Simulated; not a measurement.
# CdS: a single-point run

The task is a single-point run on CdS. The structure is shown as the input types it.

Program: an electronic-structure code. Level of theory: density functional or hybrid calculation with the settings of its input, plane waves (as first typed). These are calculated values, not measurements.

5 further runs of the same task are left out: 5 that didn't finish.

### 1 The system as given

It takes space group F-43m (No. 216, cubic). The conventional cell has a = 5.878 Å, b = 5.878 Å, c = 5.878 Å, α = 90.00°, β = 90.00°, γ = 90.00°. Cd (site symmetry -43m) has 4 S at 2.55 Å as nearest neighbours. S (site symmetry -43m) is surrounded by 4 Cd at 2.55 Å.

Structure file:

```
CELL_PARAMETERS angstrom
0.00000 2.93921 2.93921
2.93921 0.00000 2.93921
2.93921 2.93921 0.00000
ATOMIC_POSITIONS crystal
Cd 0.00000 0.00000 0.00000
S 0.25000 0.25000 0.25000
```

### 2 Running it

Contents of input.yaml:

```yaml
crystal:
  lattice:
    - [0.0, 2.9392148416, 2.9392148416]
    - [2.9392148416, 0.0, 2.9392148416]
    - [2.9392148416, 2.9392148416, 0.0]
  atoms:
    - { symbol: Cd, position: [0.0, 0.0, 0.0] }
    - { symbol: S, position: [0.25, 0.25, 0.25] }
kpoints:
  mp_grid: { grid: [6, 6, 6] }
hamiltonian:
  xc: r2scan
scf:
  occupations: { method: fixed }
  n_extra_bands: 4
  max_iter: 93
output:
  forces: true
  stress: true
  eigenvalues: true
basis:
  ecutrho_ratio: 1
```

The run is started by

```bash
$ dft run input.yaml --threads 4 --pin off --max-ram 3686MiB --backend cpu --events-out ev --progress --plain --runs-dir out
```

What happens when this is run?

The run converged and reported no error, with warnings (cutoff below recommended). Its log warns: «basis.ecutrho_ratio = 1 (ecutrho = 500 eV) is below the records' recommended 2000 eV»

Look at the input: basis.ecutrho_ratio is 1. The grid or cutoff for the density and potential is too coarse for the wavefunction basis: a density holds Fourier components up to twice the waves' wavevector.

Run again and compare: delete basis.ecutrho_ratio (the default then holds).

Of two timed runs behind this (inputs of 2 atoms), the shorter took 1.8 s of wall time and the longer 2.7 s, on 4 threads (processor not recorded). For example: r2SCAN single point, 2.7 s. The program was a development build.
